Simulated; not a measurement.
Below is a relaxed structure of Si5C3. The cell was found from a proposed guess, not taken from experiment.

Theory: DFT PBE, scalar-relativistic, plane waves, PAW. Cutoff 420 eV, Γ-centred mesh, Gaussian smearing, no spin polarisation.

```cif
data_structure
_symmetry_space_group_name_H-M 'P 1'
_symmetry_Int_Tables_number 1
_cell_length_a 4.6662
_cell_length_b 4.6662
_cell_length_c 4.6662
_cell_angle_alpha 90.000
_cell_angle_beta 90.000
_cell_angle_gamma 90.000
_cell_volume 101.60
loop_
_atom_site_label
_atom_site_type_symbol
_atom_site_fract_x
_atom_site_fract_y
_atom_site_fract_z
_atom_site_occupancy
Si1 Si 0.00000 0.00000 0.00000 1
Si2 Si 0.72911 0.27089 0.72911 1
Si3 Si 0.27089 0.72911 0.72911 1
Si4 Si 0.72911 0.72911 0.27089 1
Si5 Si 0.27089 0.27089 0.27089 1
C1 C 0.50000 0.50000 0.00000 1
C2 C 0.50000 0.00000 0.50000 1
C3 C 0.00000 0.50000 0.50000 1
```

Energies over the elements count from the elements' standard structures at the same level, with no fitted energy shifts.

Q: What space group does it have?

A: P-43m (No. 215), with Si and C ordered on diamond sites. Conventional cell: a = 4.666 Å. Si on a site of symmetry -43m is surrounded by 4 Si at 2.19 Å; around Si on a site of symmetry 3m lie 3 C at 1.97 Å and 1 Si at 2.19 Å; around C lie 4 Si at 1.97 Å.

Q: How far does it lie from the elements in energy?

A: +0.21 eV/atom. A positive value: parting into the elements would lower its energy.

Q: Is it a metal?

A: There is no gap on the 8×8×8 mesh, but valence and conduction bands overlap by only 0.21 eV, so at this level it is a semimetal.

The last run used an 8×8×8 mesh for its 8-atom cell and Gaussian smearing of 0.10 eV. The zero gap may come from the functional, which often closes small gaps. The reference form of C is held partly by dispersion forces, which this level lacks. Symmetry constrained the relaxation, so the result can be a saddle point. Another cell of the same search, in P-4m2, lies 116 meV/atom lower, so this cell isn't the stable form at this level.

Wall time of the runs with 8 atoms in the input, where recorded: PBE single point (2 runs), 8.5 to 8.9 s each; PBE cell relaxation (3 runs), 13 s to 1.9 min each. They ran on one thread of Arm Neoverse V1. Launch command: `dft run input.yaml --threads 1 --pin off --max-ram 2560MiB --backend cpu --events-out ev --progress --plain --runs-dir out`. Each time covers all that its run computed. The hosts were shared, so the times are rough. The program was a development build.
